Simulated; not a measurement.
**Tl2MoO4 — ⁹⁷Mo nuclear quadrupole resonance**

Cell: a refined structure from the COD, its atoms then relaxed with PBE in this cell.

Space group P-3m1 (No. 164); a = 6.2660, c = 8.1030 Å, γ = 120.00°.

| site | Wyckoff | site symmetry | x | y | z |
| --- | --- | --- | --- | --- | --- |
| Tl1 | 1a | -3m. | 0.0000 | 0.0000 | 0.0000 |
| Tl2 | 1b | -3m. | 0.0000 | 0.0000 | 0.5000 |
| Tl3 | 2d | 3m. | 0.6667 | 0.3333 | 0.1688 |
| Mo | 2d | 3m. | 0.6667 | 0.3333 | 0.6857 |
| O7 | 2d | 3m. | 0.6667 | 0.3333 | 0.4665 |
| O9 | 6i | .m. | 0.1794 | 0.8206 | 0.2389 |

One atom of each set is listed.

The numbers come from a DFT calculation (r2SCAN, plane waves and PAW (field gradients read without the response of the frozen cores, which leaves them typically 4 to 6 % off), scalar-relativistic, 500 eV cutoff, Γ-centred 4×4×3 k-points, Fermi–Dirac smearing 0.02 eV).

⁹⁷Mo: I = 5/2, Q = 255.0 mb (year-2017 value). Static lattice, zero field.

Q: At which frequencies do the ⁹⁷Mo NQR lines lie?

A: For I = 5/2 and η = 0 the lines are 3|C_Q|/20 and twice that; η pulls their ratio below 2.

```
site  atoms  V_zz (10²¹ V/m²)  C_Q (MHz)     η  line frequencies (MHz)
  Mo      2             -1.45      -8.96  0.00              1.34, 2.69
```

Q: And for Mo-95 (I = 5/2, Q = -22.00 mb) on Mo?

A: C_Q scales with Q to 0.773 MHz, with lines at 0.116, 0.232 MHz.

An axis of threefold or higher order runs through Mo, so V_zz lies along it and η is zero.

The largest force is 0.4 eV/Å, so the atoms aren't at the calculated equilibrium and relaxing them would move these values. Without spin–orbit coupling (the program notes it for Mo) the gradients can shift by some per cent, and by up to a factor of two, as the program warns. The database entry as given showed forces above 3 eV/Å or a pressure above 30 GPa, though relaxing it moves no atom far.

Hardware: 1 thread of Intel Xeon Platinum 8488C (Sapphire Rapids) (x86_64; 16 cores open to the job, memory cap 3.0 GiB, no GPU), a shared host with a load of 0.2 a core. Wall time 24 s, CPU time 23 s, peak memory 1.2 GiB.
